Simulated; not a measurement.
**Pt: a free sheet**

What shape and bands does Pt as a square sheet take? The runs shown use LAPW. Companion runs by PAW are cited. Its runs: the reference run (LAPW); cell and atoms relaxed in the plane (LAPW); plane scaled by 0.97 (LAPW); no relativity (LAPW); plane scaled by 0.95 (LAPW).

Method: DFT PBE, with the methods named in each step.

## 1. The starting structure

Symmetry: P4/mmm, No. 123, tetragonal system. The conventional cell has a = 2.522 Å, b = 2.522 Å, c = 16.000 Å, α = 90.00°, β = 90.00°, γ = 90.00°. Pt (site symmetry 4/mmm) has 4 Pt at 2.52 Å as nearest neighbours.

Coordinates:

```
CELL_PARAMETERS angstrom
2.52183 0.00000 0.00000
0.00000 2.52183 0.00000
0.00000 0.00000 16.00000
ATOMIC_POSITIONS crystal
Pt 0.00000 0.00000 0.50000
```

The geometry comes from a relaxation by PAW.

## 2. The relaxed sheet, LAPW

File input.yaml:

```yaml
crystal:
  lattice:
    - [2.5218313502, 0.0, 0.0]
    - [0.0, 2.5218313502, 0.0]
    - [0.0, 0.0, 16.0]
  atoms:
    - { symbol: Pt, position: [0.0, 0.0, 0.5] }
kpoints:
  mp_grid: { grid: [14, 14, 1] }
  band_path:
    path:
      - [0.0, 0.0, 0.0]
      - [0.0, 0.5, 0.0]
      - [0.5, 0.5, 0.0]
      - [0.0, 0.0, 0.0]
      - [0.0, 0.0, 0.5]
      - [0.0, 0.5, 0.5]
      - [0.5, 0.5, 0.5]
      - [0.0, 0.0, 0.5]
      - [0.0, 0.5, 0.0]
    npoints: 14
scf:
  occupations: { method: fermi_dirac, width: 0.02 }
hamiltonian:
  xc: pbe
  pseudopotentials: { kind: all_electron, lapw: { basis_error: 0.001 } }
output:
  forces: true
  stress: true
  eigenvalues: true
  populations: true
  dos: { projected: true, de: 0.2, e_range: [-14, 8] }
efield:
  axis: 3
  amplitude: 0
  dipole_correction: true
```

On the command line:

```sh
$ dft run input.yaml --threads 2 --pin off --max-ram 4096MiB --backend cpu --events-out ev --progress --plain --runs-dir out
```

What it wrote, cut to the lines that bear on the results:

```text
Pt: projections on atomic orbitals take those of the free atom 1s2 2s2 2p6 3s2 3p6 3d10 4s2 4p6 4d10 4f14 5s2 5p6 5d9 6s1, of charge +0.00 (hamiltonian.pseudopotentials.projection_atoms)
LAPW: plane waves up to 9.430 Å⁻¹, error target 1.0e-3 eV per atom; small_component_spin mean_spin; Pt in spheres of 1.261 Å, 48 of its electrons in bands, Dirac shells []
[...]
Pseudopotentials: kind: all_electron
Pseudopotential: Pt, LAPW, valence charge 48, Koelling and Harmon's equation, gaussian nucleus
Functional definition: PBE
[...]
Crystal: 1 atoms, lattice volume = 101.754 Å³
Basis set: ecut = 338.8086267559324 eV, 1469 PW (Γ), exchange–correlation at level 2
Bands: 29, of which v1, the nominal top of the filled ones, is band 24 counted from 1 (23 counted from 0)
Symmetry: 8 space group operations
k-points: 36 of 196
[...]
SCF iter   1: F=—  HF=-500956.292443 eV  |F-HF|=—  |Δ(HF+E_count)|=         —  Δρ=1.61e-2  dr2=3.05e-1  ethr=6.37e-4  p=-0.000 e·Å  D=-4.94e-15 V/Å  ΔV_dip=0.00 eV  dr2_dipole=1.81e-28  V_vac-E_F(+/−)=5.07/5.07 eV  ⟨swp⟩=2.5  Hψ=6226  notcnv=0
[...]
the basis was enlarged: its passes take 237.3 KiB over the memory plan, 2 of 2 planned eigensolver slots
[...]
SCF iter   8: F=-500955.988848 eV  HF=-500955.988848 eV  |F-HF|=8.03e-9  |Δ(HF+E_count)|=   5.14e-7  Δρ=7.26e-7  dr2=1.49e-10  ethr=4.83e-11  p=0.000 e·Å  D=1.31e-10 V/Å  ΔV_dip=-0.00 eV  dr2_dipole=1.68e-19  V_vac-E_F(+/−)=6.19/6.19 eV  ⟨swp⟩=3.1  Hψ=3196  notcnv=0
[...]
NSCF: frozen V_eff on 113 k-points
[...]
SCF converged after 8 iterations
an eigenvalue changed by more than its tolerance at an iteration that met the thresholds in force, so the SCF went on 1 time: the last check found none over its tolerance
Free energy (F): -500955.988848 eV
[...]
E sigma→0 (E₀):  -500955.987842 eV
Entropy (-TS):   -0.002012 eV (-2.012 meV/atom)
Fermi energy:    -1.050267 eV
Dipole field:    D = 0.000000 V/Å  (p = 0.000000 e·Å, saw-weighted, corrected)
Work function:   Φ+ = 6.1858 eV   Φ− = 6.1858 eV
Levels:          The Fermi level and band energies are counted from a zero that moves with the ramp; work functions are not
[...]
--- Forces (eV/Å), atoms counted from 1 ---
  atom   1  Pt    -0.00000000     0.00000000     0.00000000
[...]
--- Stress (GPa, compression-positive) ---
       -0.011437       0.000000       0.000000
        0.000000      -0.011437       0.000000
        0.000000       0.000000       0.000268
  P = ⅓ Tr σ = -0.0075 GPa (-0.075 kbar)
--- Band table (eV; the first three rows and the last of 36) ---
[...]
--- Löwdin populations: 1 site ---
  site symbol       q [e]
     0     Pt     77.9311
  spilling = 0.000883 (of n_electrons = 78.000000)
```

Wall time 94 s (2 threads of Intel Xeon at 2.50GHz (Skylake/Cascade Lake), shared host); peak memory 0.66 GiB.

Read from it: no gap; work function 6.19 eV.

Levels at the path's labelled points, in eV from the Fermi level:

| point | band 20 | band 21 | band 22 | band 23 | band 24 | band 25 | band 26 |
| --- | --- | --- | --- | --- | --- | --- | --- |
| Γ | -7.10 | -5.85 | -2.28 | 0.00 | 0.00 | 0.99 | 1.75 |
| X | -5.28 | -3.87 | -1.51 | -0.91 | 0.38 | 1.94 | 6.39 |
| M | -5.89 | -2.93 | -2.93 | -0.19 | 2.94 | 7.89 | 7.89 |
| Γ | -7.10 | -5.85 | -2.28 | 0.00 | 0.00 | 0.99 | 1.75 |
| Z | -7.10 | -5.85 | -2.28 | 0.00 | 0.00 | 0.99 | 1.75 |
| R | -5.28 | -3.87 | -1.51 | -0.91 | 0.38 | 1.94 | 6.39 |
| A | -5.89 | -2.93 | -2.93 | -0.19 | 2.94 | 7.89 | 7.89 |
| Z | -7.10 | -5.85 | -2.28 | 0.00 | 0.00 | 0.99 | 1.75 |
| X | -5.28 | -3.87 | -1.51 | -0.91 | 0.38 | 1.94 | 6.39 |

States per cell in windows of 1 eV (zero at the Fermi level; grid of 0.20 eV, so sharp peaks spill over the borders):

```
from  to  total  Pt 5d  Pt 6s
  -8  -7   0.00   0.00   0.00
  -7  -6   0.21   0.08   0.13
  -6  -5   0.88   0.70   0.18
  -5  -4   0.97   0.81   0.14
  -4  -3   1.29   1.21   0.07
  -3  -2   1.99   1.87   0.10
  -2  -1   2.01   1.81   0.18
  -1   0   2.46   2.17   0.26
   0   1   1.12   0.96   0.13
   1   2   0.33   0.13   0.12
   2   3   0.37   0.08   0.09
   3   4   0.32   0.02   0.07
   4   5   0.33   0.01   0.05
```

## 3. Cell and atoms relaxed in the plane, LAPW

File input.yaml:

```yaml
crystal:
  lattice:
    - [2.5218313502, 0.0, 0.0]
    - [0.0, 2.5218313502, 0.0]
    - [0.0, 0.0, 23.8]
  atoms:
    - { symbol: Pt, position: [0.0, 0.0, 0.462184874] }
  periodic: [true, true, false]
kpoints:
  mp_grid: { grid: [14, 14, 1] }
scf:
  occupations: { method: fermi_dirac, width: 0.02 }
hamiltonian:
  xc: pbe
  pseudopotentials: { kind: all_electron, lapw: { basis_error: 0.001 } }
output:
  forces: true
  stress: true
relax:
  f_tol: 0.01
  max_steps: 12
  cell: {}
```

On the command line:

```sh
$ dft run input.yaml --threads 2 --pin off --max-ram 4096MiB --backend cpu --events-out ev --progress --plain --runs-dir out
```

What it wrote, cut to the lines that bear on the results:

```text
[...]
LAPW: plane waves up to 9.786 Å⁻¹, error target 1.0e-3 eV per atom; small_component_spin mean_spin; Pt in spheres of 1.223 Å, 48 of its electrons in bands, Dirac shells []
[...]
[... 3 set-up lines as earlier in the session ...]
[...]
Crystal: 1 atoms, lattice volume = 151.359 Å³
Basis set: ecut = 364.84092769369806 eV, 2343 PW (Γ), exchange–correlation at level 2
Bands: 29, of which v1, the nominal top of the filled ones, is band 24 counted from 1 (23 counted from 0)
Symmetry: 16 space group operations
Space group: P4/mmm (ITA 123), of the structure as read, at distance tolerance 5.3e-5 Å
k-points: 36 of 196
[...]
SCF iter   1: F=—  HF=-500956.292334 eV  |F-HF|=—  |Δ(HF+E_count)|=         —  Δρ=1.47e-2  dr2=3.63e-1  ethr=7.56e-4  ⟨swp⟩=3.0  Hψ=6281  notcnv=0
[...]
an eigenvalue changed by more than its tolerance at an iteration that met the thresholds in force, so the SCF went on 1 time: the last check found none over its tolerance
Free energy (F): -500955.988825 eV
[...]
E sigma→0 (E₀):  -500955.987819 eV
Entropy (-TS):   -0.002012 eV (-2.012 meV/atom)
Fermi energy:    -6.185804 eV
[...]
--- Forces (eV/Å), atoms counted from 1 ---
  atom   1  Pt     0.00000000     0.00000000     0.00000000
[...]
--- 2D stress c σ (N/m, compression-positive) ---
       -0.018201       0.000000       0.000000
        0.000000      -0.018201       0.000000
        0.000000       0.000000       0.000000
  P = ½ c Tr σ = -0.0182 N/m
--- Relaxed structure (1 steps of the walk, 1 accepted, 1 SCFs on fresh bases) ---
  F+E_penalty+E_count = -500955.98882490 eV   max|allowed force component| = 0.000e0 eV/Å   (the final SCF, on the basis selected at the relaxed cell)
  cell:  # Å, volume = 151.3593 Å³
    - [2.5218313502, 0.0, 0.0]
    - [0.0, 2.5218313502, 0.0]
    - [0.0, 0.0, 23.8]
  atoms:
    - { symbol: Pt, position: [0.0, 0.0, 0.462184874] }
```

Wall time 86 s (2 threads of Intel Xeon at 2.50GHz (Skylake/Cascade Lake), shared host); peak memory 0.8 GiB.

The steps of the relaxation:

```
step  energy from step 1 (eV/cell)  largest force component (eV/Å)  pressure (GPa)  volume (Å³)
   1                        0.0000                          0.0000             n/a       151.36
   2                        0.0000                          0.0000             n/a       151.36
```

Step 1 is the start. Step 2 repeats the geometry before on a plane-wave basis chosen anew for that cell, so the energy can jump there without any move; the table keeps such jumps.

| input's cell | before | after | change |
| --- | --- | --- | --- |
| a (Å) | 2.522 | 2.522 | +0.0 % |
| b (Å) | 2.522 | 2.522 | +0.0 % |
| c (Å) | 23.800 | 23.800 | +0.0 % |
| volume (Å³/atom) | 151.36 | 151.36 | +0.0 % |

## 4. Plane scaled by 0.97, LAPW

File input.yaml:

```yaml
crystal:
  lattice:
    - [2.4461764097, 0.0, 0.0]
    - [0.0, 2.4461764097, 0.0]
    - [0.0, 0.0, 16.0]
  atoms:
    - { symbol: Pt, position: [0.0, 0.0, 0.5] }
kpoints:
  mp_grid: { grid: [14, 14, 1] }
  band_path:
    path:
      - [0.0, 0.0, 0.0]
      - [0.0, 0.5, 0.0]
      - [0.5, 0.5, 0.0]
      - [0.0, 0.0, 0.0]
      - [0.0, 0.0, 0.5]
      - [0.0, 0.5, 0.5]
      - [0.5, 0.5, 0.5]
      - [0.0, 0.0, 0.5]
      - [0.0, 0.5, 0.0]
    npoints: 8
scf:
  occupations: { method: fermi_dirac, width: 0.02 }
hamiltonian:
  xc: pbe
  pseudopotentials: { kind: all_electron, lapw: { basis_error: 0.001 } }
output:
  forces: true
  stress: true
  eigenvalues: true
efield:
  axis: 3
  amplitude: 0
  dipole_correction: true
```

On the command line:

```sh
$ dft run input.yaml --threads 2 --pin off --max-ram 4096MiB --backend cpu --events-out ev --progress --plain --runs-dir out
```

What it wrote, cut to the lines that bear on the results:

```text
LAPW: plane waves up to 9.786 Å⁻¹, error target 1.0e-3 eV per atom; small_component_spin mean_spin; Pt in spheres of 1.223 Å, 48 of its electrons in bands, Dirac shells []
[...]
[... 3 set-up lines as earlier in the session ...]
[...]
Crystal: 1 atoms, lattice volume = 95.740 Å³
Basis set: ecut = 364.84092769593923 eV, 1541 PW (Γ), exchange–correlation at level 2
Bands: 29, of which v1, the nominal top of the filled ones, is band 24 counted from 1 (23 counted from 0)
[... 1 set-up line as earlier in the session ...]
k-points: 36 of 196
[...]
SCF iter   1: F=—  HF=-500956.205872 eV  |F-HF|=—  |Δ(HF+E_count)|=         —  Δρ=1.73e-2  dr2=3.24e-1  ethr=6.77e-4  p=-0.000 e·Å  D=-1.06e-14 V/Å  ΔV_dip=0.00 eV  dr2_dipole=5.46e-28  V_vac-E_F(+/−)=4.94/4.94 eV  ⟨swp⟩=2.5  Hψ=6239  notcnv=0
[...]
NSCF: frozen V_eff on 65 k-points
[...]
SCF converged after 7 iterations
Free energy (F): -500955.913480 eV
[...]
E sigma→0 (E₀):  -500955.912657 eV
Entropy (-TS):   -0.001646 eV (-1.646 meV/atom)
Fermi energy:    -0.589432 eV
Dipole field:    D = 0.000000 V/Å  (p = 0.000000 e·Å, saw-weighted, corrected)
Work function:   Φ+ = 6.0402 eV   Φ− = 6.0402 eV
Levels:          The Fermi level and band energies are counted from a zero that moves with the ramp; work functions are not
[...]
--- Forces (eV/Å), atoms counted from 1 ---
  atom   1  Pt    -0.00000000     0.00000000     0.00000000
[...]
--- Stress (GPa, compression-positive) ---
        4.357584       0.000000       0.000000
        0.000000       4.357584       0.000000
        0.000000       0.000000       0.000239
  P = ⅓ Tr σ = 2.9051 GPa (29.051 kbar)
--- Band table (eV; the first three rows and the last of 36) ---
[...]
```

Run time: 78 s. Hardware: 2 threads of Intel Xeon at 2.50GHz (Skylake/Cascade Lake), shared host; peak memory 0.71 GiB.

In short: no gap; work function 6.04 eV.

## 5. No relativity, LAPW

input.yaml, as its differences from that of step 4:

```diff
@@ -2,4 +2,4 @@
   lattice:
-    - [2.4461764097, 0.0, 0.0]
-    - [0.0, 2.4461764097, 0.0]
+    - [2.5218313502, 0.0, 0.0]
+    - [0.0, 2.5218313502, 0.0]
     - [0.0, 0.0, 16.0]
@@ -25,3 +25,6 @@
   xc: pbe
-  pseudopotentials: { kind: all_electron, lapw: { basis_error: 0.001 } }
+  pseudopotentials:
+    kind: all_electron
+    lapw: { basis_error: 0.001 }
+    relativity: none
 output:
```

On the command line:

```sh
$ dft run input.yaml --threads 2 --pin off --max-ram 4096MiB --backend cpu --events-out ev --progress --plain --runs-dir out
```

What it wrote, cut to the lines that bear on the results:

```text
LAPW: plane waves up to 9.403 Å⁻¹, error target 1.0e-3 eV per atom; Pt in spheres of 1.261 Å, 48 of its electrons in bands, Dirac shells []
[...]
[... 1 set-up line as earlier in the session ...]
Pseudopotential: Pt, LAPW, valence charge 48, Schrödinger's equation, point nucleus
[... 1 set-up line as earlier in the session ...]
[...]
Crystal: 1 atoms, lattice volume = 101.754 Å³
Basis set: ecut = 336.8981808766849 eV, 1467 PW (Γ), exchange–correlation at level 2
Bands: 29, of which v1, the nominal top of the filled ones, is band 24 counted from 1 (23 counted from 0)
[... 1 set-up line as earlier in the session ...]
k-points: 36 of 196
[...]
SCF iter   1: F=—  HF=-471707.421379 eV  |F-HF|=—  |Δ(HF+E_count)|=         —  Δρ=5.94e-3  dr2=3.19e-2  ethr=6.64e-5  p=0.000 e·Å  D=9.06e-15 V/Å  ΔV_dip=-0.00 eV  dr2_dipole=2.35e-28  V_vac-E_F(+/−)=6.40/6.40 eV  ⟨swp⟩=2.8  Hψ=6305  notcnv=0
[...]
NSCF: frozen V_eff on 65 k-points
[...]
SCF converged after 8 iterations
Free energy (F): -471707.374156 eV
[...]
E sigma→0 (E₀):  -471707.372778 eV
Entropy (-TS):   -0.002756 eV (-2.756 meV/atom)
Fermi energy:    -0.542611 eV
Dipole field:    D = -0.000000 V/Å  (p = -0.000000 e·Å, saw-weighted, corrected)
Work function:   Φ+ = 5.6590 eV   Φ− = 5.6590 eV
Levels:          The Fermi level and band energies are counted from a zero that moves with the ramp; work functions are not
[...]
--- Forces (eV/Å), atoms counted from 1 ---
  atom   1  Pt     0.00000000     0.00000000     0.00000001
[...]
--- Stress (GPa, compression-positive) ---
        6.644262       0.000000       0.000000
        0.000000       6.644262       0.000000
        0.000000       0.000000       0.000020
  P = ⅓ Tr σ = 4.4295 GPa (44.295 kbar)
--- Band table (eV; the first three rows and the last of 36) ---
[...]
```

It took 86 s on 2 threads of Intel Xeon at 2.50GHz (Skylake/Cascade Lake), shared host; peak memory 0.66 GiB.

In short: no gap; work function 5.66 eV.

## 6. Plane scaled by 0.95, LAPW

input.yaml, as its differences from that of step 5:

```diff
@@ -2,4 +2,4 @@
   lattice:
-    - [2.5218313502, 0.0, 0.0]
-    - [0.0, 2.5218313502, 0.0]
+    - [2.3957397827, 0.0, 0.0]
+    - [0.0, 2.3957397827, 0.0]
     - [0.0, 0.0, 16.0]
@@ -25,6 +25,3 @@
   xc: pbe
-  pseudopotentials:
-    kind: all_electron
-    lapw: { basis_error: 0.001 }
-    relativity: none
+  pseudopotentials: { kind: all_electron, lapw: { basis_error: 0.001 } }
 output:
```

On the command line:

```sh
$ dft run input.yaml --threads 2 --pin off --max-ram 4096MiB --backend cpu --events-out ev --progress --plain --runs-dir out
```

What it wrote, cut to the lines that bear on the results:

```text
LAPW: plane waves up to 10.039 Å⁻¹, error target 1.0e-3 eV per atom; small_component_spin mean_spin; Pt in spheres of 1.198 Å, 48 of its electrons in bands, Dirac shells []
[...]
[... 3 set-up lines as earlier in the session ...]
[...]
Crystal: 1 atoms, lattice volume = 91.833 Å³
Basis set: ecut = 384.00520853244586 eV, 1567 PW (Γ), exchange–correlation at level 2
Bands: 29, of which v1, the nominal top of the filled ones, is band 24 counted from 1 (23 counted from 0)
[... 1 set-up line as earlier in the session ...]
k-points: 36 of 196
[...]
SCF iter   1: F=—  HF=-500956.039767 eV  |F-HF|=—  |Δ(HF+E_count)|=         —  Δρ=1.81e-2  dr2=3.32e-1  ethr=6.93e-4  p=0.000 e·Å  D=1.57e-14 V/Å  ΔV_dip=-0.00 eV  dr2_dipole=2.36e-29  V_vac-E_F(+/−)=4.85/4.85 eV  ⟨swp⟩=2.3  Hψ=6254  notcnv=0
[...]
NSCF: frozen V_eff on 65 k-points
[...]
SCF converged after 7 iterations
Free energy (F): -500955.759786 eV
[...]
E sigma→0 (E₀):  -500955.759043 eV
Entropy (-TS):   -0.001486 eV (-1.486 meV/atom)
Fermi energy:    -0.245086 eV
Dipole field:    D = 0.000000 V/Å  (p = 0.000000 e·Å, saw-weighted, corrected)
Work function:   Φ+ = 5.9217 eV   Φ− = 5.9217 eV
Levels:          The Fermi level and band energies are counted from a zero that moves with the ramp; work functions are not
[...]
--- Forces (eV/Å), atoms counted from 1 ---
  atom   1  Pt     0.00000000     0.00000000    -0.00000000
[...]
--- Stress (GPa, compression-positive) ---
        8.442378       0.000000       0.000000
        0.000000       8.442378       0.000000
        0.000000       0.000000       0.000155
  P = ⅓ Tr σ = 5.6283 GPa (56.283 kbar)
--- Band table (eV; the first three rows and the last of 36) ---
[...]
```

Run time: 85 s. Hardware: 2 threads of Intel Xeon at 2.50GHz (Skylake/Cascade Lake), shared host; peak memory 0.76 GiB.

Result: no gap; work function 5.92 eV.

## 7. All runs together

The PAW rows are taken from companion runs at the same settings.

| run | gap (eV) | work function (eV; upper / lower face where they differ) | time |
| --- | --- | --- | --- |
| Relaxed sheet, LAPW | none | 6.19 | 94 s |
| Plane scaled by 0.97, LAPW | none | 6.04 | 78 s |
| No relativity, LAPW | none | 5.66 | 86 s |
| Plane scaled by 0.95, LAPW | none | 5.92 | 85 s |
| Relaxed sheet, PAW | none | 6.19 | 17 s |
| Plane scaled by 0.97, PAW | none | 6.04 | 14 s |
| Plane scaled by 0.95, PAW | none | 5.92 | 13 s |

## 8. Summary of results

| quantity | value |
| --- | --- |
| lattice a, b (LAPW) | 2.522, 2.522 Å |
| thickness (LAPW) | 0.00 Å |
| gap (LAPW) | none |
| work function (LAPW) | 6.19 eV |

What this shows: The sheet relaxes to a = 2.522 Å and is flat, as a cell of one atom must be (LAPW). Bands cross the Fermi level: the crystal is a metal at this level. Spin-orbit coupling is left out, though the cell holds Pt; in elements this heavy it can shift bands and gaps by tenths of an eV.
